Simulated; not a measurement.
An input:

```yaml
crystal:
  lattice:
    - [4.416979067, 0.0, 0.0]
    - [-2.2084895335, 3.82521608, 0.0]
    - [0.0, 0.0, 2.7131581976]
  atoms:
    - { symbol: Rh, position: [0.0, 0.0, 0.0] }
    - { symbol: Rh, position: [0.3333333333, 0.6666666667, 0.5] }
    - { symbol: Rh, position: [0.6666666667, 0.3333333333, 0.5] }
hamiltonian:
  xc: blyp
  pseudopotentials:
    kind: paw
    paw:
      Rh: "pseudopotentials/Rh.paw"
basis:
  ecutwfc: 420
  fft_grid_basis: typed
kpoints:
  mp_grid: { grid: [11, 11, 15], shift: [0, 0, 0] }
magnetization:
  spin_polarized: false
scf:
  occupations: { method: fermi_dirac, width: 0.1 }
```

and its output:

```
Engine: dft, x86_64-unknown-linux-gnu
Pseudopotentials: kind: paw
Pseudopotential: Rh, paw, valence charge 17, recommended cutoff 420 eV (normal) 
Functional definition: BLYP
  parameter beta = 0.0042
  parameter a = 0.04918
  parameter b = 0.132
  parameter c = 0.2533
  parameter d = 0.349
  exchange = b88_x(beta = beta)
  correlation = lyp_c(a = a, b = b, c = c, d = d)
Crystal: 3 atoms, lattice volume = 45.841 Å³
Basis set: ecut = 420 eV, 915 PW (Γ), exchange–correlation on 60×60×40 points (8 copies of the dense FFT grid, shifted against one another)
Bands: 31, of which v1, the nominal top of the filled ones, is band 26 counted from 1 (25 counted from 0)
Symmetry: 24 space group operations
Space group: P6/mmm (ITA 191), of the structure as read, at distance tolerance 3.6e-5 Å
k-points: 128 of 1815
Non-local potential: Rh, projectors of the file, l = 0: 3, l = 1: 2, l = 2: 2, l = 3: 1
PAW form: soft (Blöchl's): semilocal exchange-correlation on the pseudo side does not see the compensation charge
PAW frozen core: Rh, regenerated for the run's functional, and the local potential with it (the file was generated under x = pbe(κ = 0.804, μ = 0.2195149727645171), c = pbe(β = 0.06672455060314922))
PAW one-centre angular grid: Rh, 590 points (default); XC on 64 Gauss nodes
Initial density: superposition of atomic densities (neutral atoms: chi_scale 0, normalization atom), corrected by the library's trained network
Initial wavefunctions: pseudopotential atomic-orbital guess
Functional: x = b88, c = lyp
SCF iter   1: F=—  HF=-19250.885319 eV  |F-HF|=—  |Δ(HF+E_count)|=         —  Δρ=1.61e-2  dr2=1.12e-1  ethr=1.77e-3  ⟨swp⟩=5.1  Hψ=13306  notcnv=0
SCF iter   2: F=—  HF=-19250.871181 eV  |F-HF|=—  |Δ(HF+E_count)|=   1.41e-2  Δρ=8.83e-3  dr2=3.91e-2  ethr=2.19e-4  ⟨swp⟩=1.1  Hψ=5003  notcnv=0
SCF iter   3: F=—  HF=-19250.866047 eV  |F-HF|=—  |Δ(HF+E_count)|=   5.13e-3  Δρ=1.23e-3  dr2=6.47e-4  ethr=7.66e-5  ⟨swp⟩=2.0  Hψ=5511  notcnv=0
SCF iter   4: F=—  HF=-19250.866112 eV  |F-HF|=—  |Δ(HF+E_count)|=   6.57e-5  Δρ=1.04e-3  dr2=2.35e-4  ethr=1.27e-6  ⟨swp⟩=2.7  Hψ=7499  notcnv=0
SCF iter   5: F=—  HF=-19250.866054 eV  |F-HF|=—  |Δ(HF+E_count)|=   5.83e-5  Δρ=7.30e-5  dr2=1.25e-6  ethr=4.62e-7  ⟨swp⟩=2.2  Hψ=6621  notcnv=0
SCF iter   6: F=—  HF=-19250.866068 eV  |F-HF|=—  |Δ(HF+E_count)|=   1.40e-5  Δρ=8.42e-6  dr2=8.67e-9  ethr=1.96e-10  ⟨swp⟩=3.0  Hψ=9891  notcnv=0
SCF iter   7: F=-19250.866068 eV  HF=-19250.866068 eV  |F-HF|=6.55e-10  |Δ(HF+E_count)|=   1.90e-8  Δρ=2.37e-6  dr2=1.74e-9  ethr=1.70e-11  ⟨swp⟩=1.0  Hψ=11699  notcnv=0
SCF 1 converged in 7 iterations: F = -19250.866068 eV  dr2 = 1.74e-9
SCF converged after 7 iterations
Free energy (F): -19250.866068 eV
Harris-Foulkes:  -19250.866068 eV  (|F-HF|=6.55e-10)
Internal energy: -19250.654102 eV  (E = F + TS)
E sigma→0 (E₀):  -19250.760085 eV
Entropy (-TS):   -0.211966 eV (-70.655 meV/atom)
Fermi energy:    20.034175 eV
--- Per-component energies (eV) ---
  E_band       = -354.325387
  E_kinetic    = 1717.458413
  E_local      = -5118.344688  (includes V_loc(G=0)·N_el)
  E_nonlocal   = 1066.841627
  E_hartree    = 1805.067831
  E_xc         = -653.976188
  E_vxc        = -818.514048  (∫ρ·V_xc dr)
  E_paw        = -10814.895225  (= ΣΔE_a)
  E_vpaw       = -811.902175  (= ΣTr[D̂ρ^β])
  E_aug_tail   = 0.002482  (compensation charges beyond the density's cutoff)
  E_ewald      = -7253.072568
  E_core_change = 0.264214  (= ΣΔE_core)
  E_smearing   = -0.211966  (= −TS)
  E_closure    = 0.000000  (closes the sum)
  Σ components = -19250.866068   (vs F -19250.866068, Δ=0.00e0)
```

Time and hardware: the run behind this (3 atoms in its input) took 2.1 s of wall time on 2 threads (processor not recorded). The program was a development build.
